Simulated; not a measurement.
Method: DFT PBE, scalar-relativistic, plane waves, PAW. All cells share a 420 eV cutoff and Γ-centred k meshes spaced at most about 0.3 Å⁻¹ (about 0.25 or finer for metals, 2π included). Collinear spin in cells that started with moments and kept them past the coarse steps, no spin elsewhere.

Temperature and zero-point effects are left out. All come from trial cells, and lower structures may exist.

Problem. Which of these relaxed structures of GdTiF2 is the lowest in energy?
1. Space group P6/mmm (No. 191), hexagonal, a = 4.013 Å, c = 6.987 Å. Around Gd lie 6 F at 2.32 Å and 2 Ti at 3.49 Å; around Ti lie 2 Gd at 3.49 Å and 6 Ti at 4.01 Å; F is surrounded by 3 Gd at 2.32 Å and 3 F at 2.32 Å.
2. Space group P-4m2 (No. 115), tetragonal, a = 3.721 Å, c = 5.210 Å. Gd is surrounded by 4 F at 2.58 Å, 8 Ti at 3.70 Å and 4 Gd at 3.72 Å; Ti has 4 F at 2.03 Å, 8 Gd at 3.70 Å and 4 Ti at 3.72 Å; F is surrounded by 2 Ti at 2.03 Å and 2 Gd at 2.58 Å.
3. Space group P4/mmm (No. 123), tetragonal, a = 3.314 Å, c = 6.389 Å. Gd has 4 F at 2.34 Å and 2 Ti at 3.19 Å; around Ti lie 4 F at 2.34 Å and 2 Gd at 3.19 Å; around F on its first site lie 4 Ti at 2.34 Å; around F on its second site lie 4 Gd at 2.34 Å.
4. Space group P6/mmm (No. 191), hexagonal, a = 3.754 Å, c = 6.629 Å. Gd has 2 Ti at 3.31 Å and 6 Gd at 3.75 Å; around Ti lie 6 F at 2.17 Å and 2 Gd at 3.31 Å; F has 3 F at 2.17 Å and 3 Ti at 2.17 Å.

Solution. 2. It has Gd and Ti ordered on zinc blende sites, space group P-4m2 (No. 115); the next, 1, with space group P6/mmm (No. 191), lies 159 meV/atom higher. Largest moments: 2 6.9 μB, 1 6.7 μB, 3 6.7 μB, 4 7.4 μB. Counting F atoms around Gd and Ti (those within 1.25 times the shortest such distance or 1.15 times the sum of covalent radii, 1.27 where that leaves under three; the shortest distance is added where it exceeds 1.18 times the sum of covalent radii), the lowest has Gd 4, Ti 4 and the next has Gd 6, Ti 12 from 4.2 Å.

In such compounds of Gd and Ti a zero gap at this level may well be an artefact, since no Hubbard U is applied. The magnetic state reached may not be the lowest. Cells relaxed within their symmetry can be saddle points. Some types were kept out of the candidates beforehand, so the set may lack a known form.

Cost: 4 of the runs behind this (PBE cell relaxation; inputs of 4 atoms) needed 6.9 to 29 min of wall time each, on one thread of Intel Xeon at 2.5 GHz (Skylake/Cascade Lake). Launch command: `dft run input.yaml --threads 1 --pin off --max-ram 2560MiB --backend cpu --events-out ev --progress --plain --runs-dir out`. The hosts were shared, and the program was a development build.
